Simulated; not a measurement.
This SiSn2 structure is the end of a relaxation. The cell was found from a proposed guess, not taken from experiment.

The calculation used an electronic-structure code, DFT PBE, scalar-relativistic, plane waves, PAW. Cutoff 420 eV, Γ-centred mesh, Gaussian smearing, no spin polarisation.

```
Si Sn
1.0
     4.42440    0.00000    0.00000
    -2.21220    3.83164    0.00000
     0.00000    0.00000   10.87613
Si Sn
2 4
Direct
  0.00000 0.00000 0.10875
  0.00000 0.00000 0.89125
  0.66667 0.33333 0.18504
  0.66667 0.33333 0.44866
  0.33333 0.66667 0.81496
  0.33333 0.66667 0.55134
```

Formation energies are uncorrected and refer to the elements' standard structures at the same level. The references include grey tin.

(1) What space group does it have?

(2) How far does it lie from the elements in energy?

(3) Is it a metal?

Answers

(1) P-3m1 (No. 164), with Si and Sn ordered on diamond sites. Conventional cell: a = 4.424 Å, c = 10.876 Å. Si has 1 Si at 2.37 Å and 3 Sn at 2.69 Å; Sn on its first site has 3 Si at 2.69 Å and 1 Sn at 2.87 Å; around Sn on its second site lie 4 Sn at 2.79–2.87 Å.

(2) +0.11 eV/atom. It can't be a ground state, since the elements alone are lower.

(3) There is no gap on the 12×12×4 mesh, but valence and conduction bands overlap by only 0.11 eV, so at this level it is a semimetal.

The last run used a 12×12×4 mesh (in the run's order of axes) for its 6-atom cell and Gaussian smearing of 0.10 eV. The zero gap may come from the functional, which often closes small gaps, or the cell may be a true semimetal. A later test with randomly moved atoms came back to the same energy, though modes that don't fit the test's cell weren't probed.

Time and hardware: of two of the runs behind this (PBE cell relaxation; inputs of 6 atoms), the shorter needed 17 s of wall time and the longer 2.7 min, on one thread of Intel Xeon Platinum 8488C (Sapphire Rapids). Launch command: `dft run input.yaml --threads 1 --pin off --max-ram 2560MiB --backend cpu --events-out ev --progress --plain --runs-dir out`. The hosts were shared, so the times are rough. The program was a development build.
